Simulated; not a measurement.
The system is SnS2.

```
Sn S
1.0
     1.85143    1.06892    7.03170
    -1.85143    1.06892    7.03170
     0.00000   -2.13785    7.03170
Sn S
1 2
Direct
  0.00000 0.00000 0.00000
  0.26329 0.26329 0.26329
  0.73671 0.73671 0.73671
```

The cell was built by a generator and needn't be a form met in nature.

- Program: an electronic-structure code
- Task: relaxation of cell and atoms
- Functional: PBE
- Dispersion: D3(BJ)
- Potentials or basis: built-in PAW
- Cutoff: 420 eV (not typed: the program's choice for these potentials)
- k mesh: 8 × 8 × 8
- Occupations: fermi-dirac, width 0.05 eV
- Spin: no spin polarisation

At the start: volume 27.83 Å³/atom.

**Question.** How do energy, volume and symmetry change on relaxing?

**Answer.** It ends after 8 steps and the volume is 22.95 Å³/atom (-17.5 %); space group R-3m (No. 166, to 0.05 Å).

Step by step:
```csv
step,energy change (eV),largest force (eV/Å),volume (Å³)
1,0.0000,0.0251,83.50
2,-0.0183,0.1955,77.07
3,-0.0442,0.0109,76.14
4,-0.0781,0.0813,73.16
5,-0.0880,0.0474,71.89
6,-0.0979,0.0729,68.00
7,-0.0992,0.0015,68.86
8,-0.0973,0.0005,68.86
```

Final structure:
```yaml
crystal:
  lattice:
    - [1.83399, 1.05885, 5.91012]
    - [-1.83399, 1.05885, 5.91012]
    - [0.00000, -2.11771, 5.91012]
  atoms:
    - { symbol: Sn, position: [0.00000, 0.00000, 0.00000] }
    - { symbol: S, position: [0.25005, 0.25005, 0.25005] }
    - { symbol: S, position: [0.74995, 0.74995, 0.74995] }
```

Caveat: the volume moved by over 15 %; the plane-wave basis is chosen anew once the cell has moved, so the energies of steps on either side of that aren't comparable.

Timing: the PBE+D3(BJ) cell relaxation behind this (3 atoms in its input) took 18 s on 2 threads of Arm Neoverse V2, with a peak memory of 0.4 GiB. Launch command: `dft run input.yaml --threads 2 --pin off --max-ram 5632MiB --backend cpu --events-out ev --progress --plain --runs-dir out`. The host was shared, so the time is rough. The program was a development build.
